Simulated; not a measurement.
Theory: DFT PBE, scalar-relativistic, plane waves, PAW. All cells share a 420 eV cutoff and Γ-centred k meshes spaced at most about 0.3 Å⁻¹ (about 0.25 or finer for metals, 2π included). No spin polarisation.

Each guess is relaxed in cell and atoms at zero pressure, on a coarse mesh first where it starts far from rest and then on a converged one. The steps can't lower the symmetry of the start, but it can rise. Energies are static (0 K, no zero-point motion).

Two unrelaxed guesses for BiTe3O:

A.

```xyz
5
Lattice="4.7655 0.0000 0.0000 0.0000 4.7655 0.0000 0.0000 0.0000 6.2741" Properties=species:S:1:pos:R:3 pbc="T T T"
Bi    0.0000    0.0000    6.1067
Te    2.3827    0.0000    1.2252
Te    0.0000    2.3827    1.2252
Te    0.0000    0.0000    3.4451
O     2.3827    2.3827    4.3619
```

B.

```xyz
5
Lattice="3.5397 -3.5495 0.0000 3.5397 3.5495 0.0000 0.0000 0.0000 5.0160" Properties=species:S:1:pos:R:3 pbc="T T T"
Bi    3.5397    0.0000    2.5080
Te    0.0000    0.0000    2.5080
Te    1.7699   -1.7747    0.0000
Te    1.7699    1.7747    0.0000
O     0.0000    0.0000    0.0000
```

Problem. Which guess leads to the lower structure, and by how much?

Solution. B ends lower, by 94 meV/atom. A: P4mm at 28.5 Å³/atom → P4mm at 33.2 Å³/atom; B: Cmmm at 25.2 Å³/atom → Pm-3m (antiperovskite type) at 24.7 Å³/atom. Counting Bi or Te atoms around O (for each partner element, those within 1.25 times its shortest distance or 1.15 times the sum of covalent radii, where it is the nearest in units of that sum or under 1.3; the shortest distance is added where it is long for a bond), the end of A has O 4 from 2.8 Å and the end of B has O 6 from 2.5 Å. The end of A holds Te–Te nets (shortest 2.79 Å); in the end of B the shortest Te–Te distance is 3.52 Å. End of A. Conventional cell: a = 3.944 Å, c = 10.654 Å. Bi is surrounded by 4 O at 2.79 Å and 1 Te at 2.88 Å; Te on a site of symmetry 2mm has 4 Te at 2.79 Å; O is surrounded by 4 Bi at 2.79 Å; 1 more site not described. End of B. Conventional cell: a = 4.978 Å. Bi has 12 Te at 3.52 Å; Te is surrounded by 2 O at 2.49 Å, 4 Bi at 3.52 Å and 8 Te at 3.52 Å; O has 6 Te at 2.49 Å.

Ends held by symmetry can be saddle points. Neither end is the lowest form computed: that has space group P4/mmm (No. 123) and lies 121 meV/atom below the better end. Even the lowest of the cells shown lies +0.12 eV/atom against the elements. Weakly bound directions are ill-defined at this level, which has no dispersion term (P4mm), and this can change margins and order among such cells. These runs have no spin–orbit coupling, which can matter for Bi and Te. In Pm-3m, P4mm an odd number of electrons in the primitive cell allows no gap without spin; a larger cell or a magnetic state could open one. Some candidate types were left out of the draw beforehand, so a known form may be missing.
